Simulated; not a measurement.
# A defect in a wire: Al wire along [100], 7 atoms a period, Ti in place of one Al

Aim: how much does this defect scatter, and at which energies?

Program: an electronic-structure code. Level of theory: DFT PBE, plane waves, PAW; relaxation of a wire's period, in the first sound run; inputs show where later runs differ. Results are calculated unless marked as measured.

**1. Starting point**

The cell holds 7 atoms: 7 Al. Cell: a = 10.840 Å, b = 10.840 Å, c = 4.040 Å, α = 90.0°, β = 90.0°, γ = 90.0°. Vacuum lies along a and b. The structure's axis is c.

**2. Relaxation of atoms and period**

Band widths follow the bond lengths, so the wire is relaxed first. The atoms and the third cell vector are free; the box across stays fixed as vacuum. A Fermi-Dirac smearing is set since the result may be a metal. The pressure printed is a third of the stress's trace over the whole box, vacuum included; only the stress along the axis is relaxed.

The input, input.yaml:

```yaml
crystal:
  lattice:
    - [10.84, 0.0, 0.0]
    - [0.0, 10.84, 0.0]
    - [0.0, 0.0, 4.04]
  atoms:
    - { symbol: Al, position: [0.313653137, 0.686346863, 0.0] }
    - { symbol: Al, position: [0.5, 0.5, 0.0] }
    - { symbol: Al, position: [0.686346863, 0.686346863, 0.0] }
    - { symbol: Al, position: [0.313653137, 0.5, 0.5] }
    - { symbol: Al, position: [0.5, 0.313653137, 0.5] }
    - { symbol: Al, position: [0.5, 0.686346863, 0.5] }
    - { symbol: Al, position: [0.686346863, 0.5, 0.5] }
kpoints:
  mp_grid: { grid: [1, 1, 20] }
scf:
  occupations: { method: fermi_dirac, width: 0.05 }
hamiltonian:
  xc: pbe
relax:
  cell: { fix: [a, b, alpha, beta, gamma] }
  max_steps: 60
```

On the command line:

```bash
dft run input.yaml --threads 4 --pin off --max-ram 16384MiB --backend cpu --events-out ev --progress --plain --runs-dir out
```

Numbers of over 12 decimals in the logs are rounded to 6 here.

Log:

```text
Engine: dft, aarch64-unknown-linux-gnu
Pseudopotentials: kind: paw
Pseudopotential: Al, paw, valence charge 3, recommended cutoff 420 eV (normal), Al.paw
Functional definition: PBE
  parameter kappa = 0.804
  parameter beta = 0.066725
  exchange = pbe_x(kappa = kappa, mu = beta*pi^2/3)
  correlation = pbe_c(beta = beta)
Crystal: 7 atoms, lattice volume = 474.723 Å³
Basis set: ecut = 420 eV, 9341 PW (Γ), exchange–correlation on 150×150×60 points (8 copies of the dense FFT grid, shifted against one another)
Bands: 18, of which v1, the nominal top of the filled ones, is band 11 counted from 1 (10 counted from 0)
Symmetry: 4 space group operations
Space group: Pmm2 (ITA 25), of the structure as read, at distance tolerance 7.8e-5 Å
k-points: 11 of 20
Non-local potential: Al, projectors of the file, l = 0: 2, l = 1: 2, l = 2: 1
PAW form: soft (Blöchl's): semilocal exchange-correlation on the pseudo side does not see the compensation charge
PAW one-centre angular grid: Al, 110 points (default); XC on 64 Gauss nodes
Initial density: superposition of atomic densities (neutral atoms: chi_scale 0, normalization atom), corrected by the library's trained network
Initial wavefunctions: pseudopotential atomic-orbital guess
Functional: x = pbe(κ = 0.804, μ = 0.219515), c = pbe(β = 0.066725)
SCF iter   1: F=—  HF=-3756.088557 eV  |F-HF|=—  |Δ(HF+E_count)|=         —  Δρ=3.65e-3  dr2=3.58e-1  ethr=1.77e-3  ⟨swp⟩=9.9  Hψ=1469  notcnv=0
preconditioner: auto → LDOS  [metal: Δε(μ)=0.008 eV  Ē_g=5.029 eV  σ=0.050 eV  W_gap=0.04  n_scr=22 (ndim 8)  ℏωp=7.8 eV  f_vac=0.404  D(μ)=11.67/eV (n_scr^D=86)  β→1.0]
SCF iter   2: F=—  HF=-3756.051430 eV  |F-HF|=—  |Δ(HF+E_count)|=   3.71e-2  Δρ=1.80e-3  dr2=5.76e-2  ethr=1.71e-3  ⟨swp⟩=1.6  Hψ=297  notcnv=0  defer=6
SCF iter   3: F=—  HF=-3756.049931 eV  |F-HF|=—  |Δ(HF+E_count)|=   1.50e-3  Δρ=9.64e-4  dr2=3.20e-2  ethr=2.74e-4  ⟨swp⟩=2.3  Hψ=264  notcnv=0  defer=6
SCF iter   4: F=—  HF=-3756.046703 eV  |F-HF|=—  |Δ(HF+E_count)|=   3.23e-3  Δρ=3.44e-4  dr2=4.81e-3  ethr=1.52e-4  ⟨swp⟩=1.8  Hψ=207  notcnv=0  defer=6
SCF iter   5: F=—  HF=-3756.046451 eV  |F-HF|=—  |Δ(HF+E_count)|=   2.52e-4  Δρ=1.50e-4  dr2=8.96e-4  ethr=2.29e-5  ⟨swp⟩=1.8  Hψ=213  notcnv=0  defer=6
SCF iter   6: F=—  HF=-3756.046372 eV  |F-HF|=—  |Δ(HF+E_count)|=   7.92e-5  Δρ=6.33e-5  dr2=9.27e-5  ethr=4.27e-6  ⟨swp⟩=2.2  Hψ=259  notcnv=0  defer=6
SCF iter   7: F=—  HF=-3756.046060 eV  |F-HF|=—  |Δ(HF+E_count)|=   3.12e-4  Δρ=1.87e-5  dr2=8.21e-6  ethr=4.41e-7  ⟨swp⟩=2.5  Hψ=302  notcnv=0  defer=6
SCF iter   8: F=—  HF=-3756.046060 eV  |F-HF|=—  |Δ(HF+E_count)|=   1.29e-7  Δρ=7.77e-6  dr2=1.33e-6  ethr=3.91e-8  ⟨swp⟩=2.6  Hψ=303  notcnv=0  defer=6
SCF iter   9: F=—  HF=-3756.046060 eV  |F-HF|=—  |Δ(HF+E_count)|=   5.77e-8  Δρ=3.49e-6  dr2=2.36e-7  ethr=6.32e-9  ⟨swp⟩=2.1  Hψ=282  notcnv=0  defer=6
SCF iter  10: F=-3756.046059 eV  HF=-3756.046059 eV  |F-HF|=2.53e-8  |Δ(HF+E_count)|=   2.26e-8  Δρ=1.32e-6  dr2=3.56e-8  ethr=4.76e-10  ⟨swp⟩=5.0  Hψ=710  notcnv=0
SCF 1 converged in 10 iterations: F = -3756.046059 eV  dr2 = 3.56e-8
  greatest PAW one-centre occupation: 0.520 electrons in one spin orbital (limit 2), on the Al atom at site 4 (counted from 0), in its partial waves of l = 0
relax step   1: F+E_penalty+E_count = -3756.04605947 eV  Δ(F+E_penalty+E_count) = +0.000e0 eV  max|allowed force component| = 6.237e-1 eV/Å  Δτ_max = 0.0000 Å  P = -1.129 GPa  Ω = 474.723 Å³  fix = [a, b, alpha, beta, gamma]  reactions: a -0.296, b -1.059 GPa  (10 SCF iters, dr2 threshold 1.00e-7 eV, accepted)
Crystal: 7 atoms, lattice volume = 451.927 Å³
Basis set: ecut = 420 eV, 8877 PW (Γ), exchange–correlation on 150×150×60 points (8 copies of the dense FFT grid, shifted against one another)
Initial density: handed on by an earlier stage of this run
Initial wavefunctions: those handed on with the density
iter 1 solved again at ethr=1.59e-3 eV; its pass at ethr=3.10e-3 eV (dr2=3.33e-1 eV) is discarded
SCF iter   1: F=—  HF=-3756.426980 eV  |F-HF|=—  |Δ(HF+E_count)|=         —  Δρ=3.45e-3  dr2=3.50e-1  ethr=1.59e-3  ⟨swp⟩=1.2  Hψ=1644  notcnv=0
preconditioner: auto → LDOS  [metal: Δε(μ)=0.015 eV  Ē_g=5.284 eV  σ=0.050 eV  W_gap=0.07  n_scr=22 (ndim 8)  ℏωp=8.0 eV  f_vac=0.414  D(μ)=9.49/eV (n_scr^D=54)  β→1.0]
SCF iter   2: F=—  HF=-3756.360179 eV  |F-HF|=—  |Δ(HF+E_count)|=   6.68e-2  Δρ=2.28e-3  dr2=4.26e-2  ethr=1.59e-3  ⟨swp⟩=2.6  Hψ=353  notcnv=0
SCF iter   3: F=—  HF=-3756.358069 eV  |F-HF|=—  |Δ(HF+E_count)|=   2.11e-3  Δρ=8.39e-4  dr2=2.15e-2  ethr=2.03e-4  ⟨swp⟩=2.3  Hψ=443  notcnv=0  defer=7
SCF iter   4: F=—  HF=-3756.355598 eV  |F-HF|=—  |Δ(HF+E_count)|=   2.47e-3  Δρ=4.18e-4  dr2=5.05e-3  ethr=1.03e-4  ⟨swp⟩=2.0  Hψ=250  notcnv=0  defer=7
SCF iter   5: F=—  HF=-3756.354788 eV  |F-HF|=—  |Δ(HF+E_count)|=   8.11e-4  Δρ=1.03e-4  dr2=2.70e-4  ethr=2.41e-5  ⟨swp⟩=2.2  Hψ=248  notcnv=0  defer=7
SCF iter   6: F=—  HF=-3756.354613 eV  |F-HF|=—  |Δ(HF+E_count)|=   1.74e-4  Δρ=4.54e-5  dr2=6.88e-5  ethr=1.29e-6  ⟨swp⟩=2.4  Hψ=311  notcnv=0  defer=6
SCF iter   7: F=—  HF=-3756.354606 eV  |F-HF|=—  |Δ(HF+E_count)|=   7.00e-6  Δρ=2.06e-5  dr2=1.16e-5  ethr=3.28e-7  ⟨swp⟩=1.4  Hψ=215  notcnv=0  defer=6
SCF iter   8: F=—  HF=-3756.354605 eV  |F-HF|=—  |Δ(HF+E_count)|=   1.02e-6  Δρ=6.56e-6  dr2=1.33e-6  ethr=5.54e-8  ⟨swp⟩=2.3  Hψ=263  notcnv=0  defer=6
SCF iter   9: F=-3756.354605 eV  HF=-3756.354605 eV  |F-HF|=1.97e-7  |Δ(HF+E_count)|=   3.49e-8  Δρ=2.66e-6  dr2=2.51e-7  ethr=3.33e-9  ⟨swp⟩=4.5  Hψ=638  notcnv=0
SCF 2 converged in 9 iterations: F = -3756.354605 eV  dr2 = 2.51e-7
  greatest PAW one-centre occupation: 0.511 electrons in one spin orbital (limit 2), on the Al atom at site 4 (counted from 0), in its partial waves of l = 0
relax step   2: F+E_penalty+E_count = -3756.35460513 eV  Δ(F+E_penalty+E_count) = -3.085e-1 eV  max|allowed force component| = 3.320e-1 eV/Å  Δτ_max = 0.1389 Å  P = -0.231 GPa  Ω = 451.927 Å³  energy of the carried Pulay correction = +2.025e-3 eV  fix = [a, b, alpha, beta, gamma]  reactions: a +0.210, b -0.363 GPa  (9 SCF iters, dr2 threshold 7.00e-7 eV, accepted)
Crystal: 7 atoms, lattice volume = 437.767 Å³
Basis set: ecut = 420 eV, 8541 PW (Γ), exchange–correlation on 150×150×60 points (8 copies of the dense FFT grid, shifted against one another)
iter 1 solved again at ethr=1.25e-3 eV; its pass at ethr=3.10e-3 eV (dr2=2.63e-1 eV) is discarded
SCF iter   1: F=—  HF=-3756.474006 eV  |F-HF|=—  |Δ(HF+E_count)|=         —  Δρ=3.42e-3  dr2=2.70e-1  ethr=1.25e-3  ⟨swp⟩=1.0  Hψ=1620  notcnv=0
[...]
relax step  12: F+E_penalty+E_count = -3758.61855449 eV  Δ(F+E_penalty+E_count) = -5.077e-2 eV  max|allowed force component| = 1.064e-1 eV/Å  Δτ_max = 0.0942 Å  P = -0.020 GPa  Ω = 314.498 Å³  energy of the carried Pulay correction = +1.672e-2 eV  fix = [a, b, alpha, beta, gamma]  reactions: a +0.217, b +0.331 GPa  (10 SCF iters, accepted)
relax step  13: F+E_penalty+E_count = -3758.63196059 eV  Δ(F+E_penalty+E_count) = -1.341e-2 eV  max|allowed force component| = 9.892e-2 eV/Å  Δτ_max = 0.0800 Å  P = +0.465 GPa  Ω = 309.505 Å³  energy of the carried Pulay correction = +1.735e-2 eV  fix = [a, b, alpha, beta, gamma]  reactions: a +0.836, b +0.384 GPa  (7 SCF iters, dr2 threshold 7.00e-7 eV, accepted)
relax step  14: F+E_penalty+E_count = -3758.63854050 eV  Δ(F+E_penalty+E_count) = -6.580e-3 eV  max|allowed force component| = 4.296e-2 eV/Å  Δτ_max = 0.0212 Å  P = +0.267 GPa  Ω = 309.338 Å³  energy of the carried Pulay correction = +1.737e-2 eV  fix = [a, b, alpha, beta, gamma]  reactions: a +0.583, b +0.323 GPa  (5 SCF iters, dr2 threshold 6.12e-7 eV, accepted)
relax step  15: F+E_penalty+E_count = -3758.64045475 eV  Δ(F+E_penalty+E_count) = -1.914e-3 eV  max|allowed force component| = 8.653e-2 eV/Å  Δτ_max = 0.0629 Å  P = +0.126 GPa  Ω = 306.905 Å³  energy of the carried Pulay correction = +1.768e-2 eV  fix = [a, b, alpha, beta, gamma]  reactions: a +0.249, b -0.015 GPa  (6 SCF iters, dr2 threshold 1.15e-7 eV, accepted)
relax step  16: F+E_penalty+E_count = -3758.64233904 eV  Δ(F+E_penalty+E_count) = -1.884e-3 eV  max|allowed force component| = 2.431e-2 eV/Å  Δτ_max = 0.0428 Å  P = +0.201 GPa  Ω = 308.257 Å³  energy of the carried Pulay correction = +1.751e-2 eV  fix = [a, b, alpha, beta, gamma]  reactions: a +0.514, b +0.200 GPa  (6 SCF iters, dr2 threshold 4.68e-7 eV, accepted)
relax step  17: F+E_penalty+E_count = -3758.64297860 eV  Δ(F+E_penalty+E_count) = -6.396e-4 eV  max|allowed force component| = 3.361e-3 eV/Å  Δτ_max = 0.0115 Å  P = +0.186 GPa  Ω = 307.798 Å³  energy of the carried Pulay correction = +1.757e-2 eV  fix = [a, b, alpha, beta, gamma]  reactions: a +0.468, b +0.138 GPa  (6 SCF iters, dr2 threshold 3.69e-8 eV, accepted)
relax step  18: F+E_penalty+E_count = -3758.64052414 eV  Δ(F+E_penalty+E_count) = +2.454e-3 eV  max|allowed force component| = 3.709e-3 eV/Å  Δτ_max = 0.0000 Å  P = +0.173 GPa  Ω = 307.798 Å³  fix = [a, b, alpha, beta, gamma]  reactions: a +0.457, b +0.128 GPa  stress off target by 6.73e-2 GPa on what of the cell is left free  SCF on the basis re-selected at this cell (its energy is not comparable with the rows above)  (5 SCF iters)
relax step  19: F+E_penalty+E_count = -3758.64062776 eV  Δ(F+E_penalty+E_count) = -1.036e-4 eV  max|allowed force component| = 2.912e-3 eV/Å  Δτ_max = 0.0038 Å  P = +0.185 GPa  Ω = 307.503 Å³  energy of the carried Pulay correction = +3.794e-5 eV  fix = [a, b, alpha, beta, gamma]  reactions: a +0.447, b +0.105 GPa  (5 SCF iters, dr2 threshold 1.13e-8 eV, accepted)
iter 1 solved again at ethr=1.32e-6 eV; its pass at ethr=3.10e-3 eV (dr2=2.77e-4 eV) is discarded
SCF iter   1: F=—  HF=-3758.640784 eV  |F-HF|=—  |Δ(HF+E_count)|=         —  Δρ=3.70e-6  dr2=4.97e-8  ethr=1.32e-6  ⟨swp⟩=3.2  Hψ=1960  notcnv=0
eigensolver tolerance schedule: the retry pair's looser diagonalisation over-reported the residual by 5582.23 of it (diagonalisation noise at an unbounded share of the residual, at the tolerance the schedule requests for it); recorded, not acted on — ethr = c·dr2/N_el stays at c = 1.0e-1
preconditioner: auto → LDOS  [metal: Δε(μ)=0.043 eV  Ē_g=5.742 eV  σ=0.050 eV  W_gap=0.20  n_scr=28 (ndim 8)  ℏωp=9.7 eV  f_vac=0.332  D(μ)=3.53/eV (n_scr^D=20)  β→1.0]
SCF iter   2: F=—  HF=-3758.640572 eV  |F-HF|=—  |Δ(HF+E_count)|=   2.13e-4  Δρ=3.53e-6  dr2=4.56e-8  ethr=2.36e-10  ⟨swp⟩=4.5  Hψ=560  notcnv=0
SCF iter   3: F=—  HF=-3758.640572 eV  |F-HF|=—  |Δ(HF+E_count)|=   6.49e-9  Δρ=1.64e-6  dr2=8.80e-9  ethr=2.17e-10  ⟨swp⟩=1.2  Hψ=207  notcnv=0
SCF iter   4: F=—  HF=-3758.640572 eV  |F-HF|=—  |Δ(HF+E_count)|=  4.84e-10  Δρ=2.65e-7  dr2=3.27e-10  ethr=4.19e-11  ⟨swp⟩=2.3  Hψ=324  notcnv=0
SCF iter   5: F=—  HF=-3758.640572 eV  |F-HF|=—  |Δ(HF+E_count)|=  4.27e-11  Δρ=1.88e-7  dr2=1.39e-10  ethr=1.00e-12  ⟨swp⟩=5.0  Hψ=715  notcnv=0
SCF iter   6: F=-3758.640572 eV  HF=-3758.640572 eV  |F-HF|=4.55e-13  |Δ(HF+E_count)|=  4.55e-13  Δρ=2.79e-8  dr2=2.60e-12  ethr=1.00e-12  ⟨swp⟩=5.0  Hψ=670  notcnv=0
SCF 20 converged in 6 iterations: F = -3758.640572 eV  dr2 = 2.60e-12
relax step  20: F+E_penalty+E_count = -3758.64057156 eV  Δ(F+E_penalty+E_count) = +5.620e-5 eV  max|allowed force component| = 2.952e-3 eV/Å  Δτ_max = 0.0000 Å  P = +0.184 GPa  Ω = 307.503 Å³  fix = [a, b, alpha, beta, gamma]  reactions: a +0.447, b +0.105 GPa  stress off target by 6.37e-4 GPa on what of the cell is left free  SCF on the basis re-selected at this cell (its energy is not comparable with the rows above)  (6 SCF iters)
basis re-selected at this cell: Δ(F+E_penalty+E_count) = +5.620e-5 eV, ΔP = -0.000 GPa vs the last step (what re-selecting the basis moved, of the pressure what is left beyond the Pulay correction that the steps carried, after the strain that the cell walked since its last selection, with what the two solves' SCF thresholds leave and, on support functions, any second-order correction that the steps lacked; it is no m [...]
SCF converged after 6 iterations
Free energy (F): -3758.640572 eV
Harris-Foulkes:  -3758.640572 eV  (|F-HF|=4.55e-13)
Internal energy: -3758.612186 eV  (E = F + TS)
E sigma→0 (E₀):  -3758.626379 eV
Entropy (-TS):   -0.028386 eV (-4.055 meV/atom)
Fermi energy:    0.573444 eV
--- Per-component energies (eV) ---
  E_band       = -69.316376
  E_kinetic    = 148.060633
  E_local      = -940.389583  (includes V_loc(G=0)·N_el)
  E_nonlocal   = 75.645558
  E_hartree    = 432.659647
  E_xc         = -270.301888
  E_vxc        = -191.939381  (∫ρ·V_xc dr)
  E_paw        = -3271.708314  (= ΣΔE_a)
  E_vpaw       = -26.012857  (= ΣTr[D̂ρ^β])
  E_aug_tail   = -0.000015  (compensation charges beyond the density's cutoff)
  E_ewald      = 67.421777
  E_smearing   = -0.028386  (= −TS)
  E_closure    = -0.000000  (closes the sum)
  Σ components = -3758.640572   (vs F -3758.640572, Δ=0.00e0)
--- Forces (eV/Å), atoms counted from 1 ---
  atom   1  Al     0.00121386    -0.00102397     0.00000000
  atom   2  Al     0.00000000     0.00065676     0.00000000
  atom   3  Al    -0.00121386    -0.00102397     0.00000000
  atom   4  Al     0.00183549     0.00045497     0.00000000
  atom   5  Al     0.00000000     0.00295198     0.00000000
  atom   6  Al     0.00000000    -0.00247001     0.00000000
  atom   7  Al    -0.00183549     0.00045497     0.00000000
  max |Σ_I F_I| component: 7.37e-7 eV/Å
--- Stress (GPa, compression-positive) ---
        0.447161       0.000000       0.000000
        0.000000       0.105180       0.000000
        0.000000       0.000000       0.000637
  P = ⅓ Tr σ = 0.1843 GPa (1.843 kbar)
--- Relaxed structure (18 steps of the walk, 17 accepted, 2 SCFs on fresh bases) ---
  F+E_penalty+E_count = -3758.64057156 eV   max|allowed force component| = 2.952e-3 eV/Å   (the final SCF, on the basis selected at the relaxed cell)
  cell:  # Å, volume = 307.5030 Å³
    - [10.84, 0.0, 0.0]
    - [0.0, 10.84, 0.0]
    - [0.0, 0.0, 2.616922]
  atoms:
    - { symbol: Al, position: [0.287713, 0.681182, 0.0] }
    - { symbol: Al, position: [0.5, 0.537283, 0.0] }
    - { symbol: Al, position: [0.712287, 0.681182, 0.0] }
    - { symbol: Al, position: [0.284203, 0.444367, 0.500000] }
    - { symbol: Al, position: [0.5, 0.302694, 0.500000] }
    - { symbol: Al, position: [0.5, 0.781617, 0.500000] }
    - { symbol: Al, position: [0.715797, 0.444367, 0.500000] }
```

Run time: 46 s. Hardware: 4 threads of Arm Neoverse V1, shared host; peak memory 0.62 GiB; 2.9 min of CPU time.

Step by step:

```
step  energy less that of the first step (eV)  largest force component (eV/Å)  pressure (GPa)  volume (Å³)
   1                                   0.0000                          0.6237           -1.13       474.72
   2                                  -0.3085                          0.3320           -0.23       451.93
   3                                  -0.3742                          0.3834            0.39       437.77
   4                                  -0.4418                          0.4012            0.26       431.30
   5                                  -0.5593                          0.5279           -0.47       420.85
   6                                  -0.9349                          0.5164           -0.99       400.15
   7                                  -1.5137                          0.5511           -1.28       377.54
   8                                  -2.0216                          0.5010           -1.20       354.67
   9                                  -2.4051                          0.2820           -0.29       331.10
  10                                  -2.5217                          0.2424            0.21       319.01
  11                                  -2.4136                          0.2047            1.75       295.68
  12                                  -2.5725                          0.1064           -0.02       314.50
  13                                  -2.5859                          0.0989            0.47       309.50
  14                                  -2.5925                          0.0430            0.27       309.34
  15                                  -2.5944                          0.0865            0.13       306.90
  16                                  -2.5963                          0.0243            0.20       308.26
  17                                  -2.5969                          0.0034            0.19       307.80
 18*                                  -2.5945                          0.0037            0.17       307.80
  19                                  -2.5946                          0.0029            0.18       307.50
 20*                                  -2.5945                          0.0030            0.18       307.50
```

Relaxation steps marked * repeat the geometry before them on a plane-wave basis chosen anew for their cell, so energy and pressure can jump there. Relaxation step 11 was tried and not accepted.

The run keeps the 4 symmetry operations that it works with, so distortions that break them were not tested.

```
cell as run  before  after   change
      c (Å)   4.040  2.617  -35.2 %
```

The atoms that moved most (Å, along periodic axes as changes of fractional coordinates times the final cell, across vacuum about the mean position):

```
atom      dx      dy     dz  length
 Al6   0.000   1.033  0.000   1.033
 Al4  -0.319  -0.603  0.000   0.682
 Al7   0.319  -0.603  0.000   0.682
 Al2   0.000   0.404  0.000   0.404
 Al3   0.281  -0.056  0.000   0.287
 Al1  -0.281  -0.056  0.000   0.287
 Al5   0.000  -0.119  0.000   0.119
```

Numbers from this step:

```yaml
energy_at_zero_smearing: -3758.6264 eV
cell_length_along_the_wire: 2.617 Å
```

The cell's length comes to 2.617 Å with spin left out. That is -35 % against the start, more than a small adjustment. 7 contacts a cell pass between under 1.1 and over 1.27 times the sum of covalent radii, so the wire has rearranged from the shape that names it.

(Continued in part 2 of 5.)

[Logs are printed without paths, hosts, clocks, repeated set-up lines and the standing remarks that a program may print on its own settings, such as how far it seeks lower states.]

[Hosts, paths, dates, database ids (printed as entryN), source tags and the programs' standing remarks are cut or masked in the printed files.]
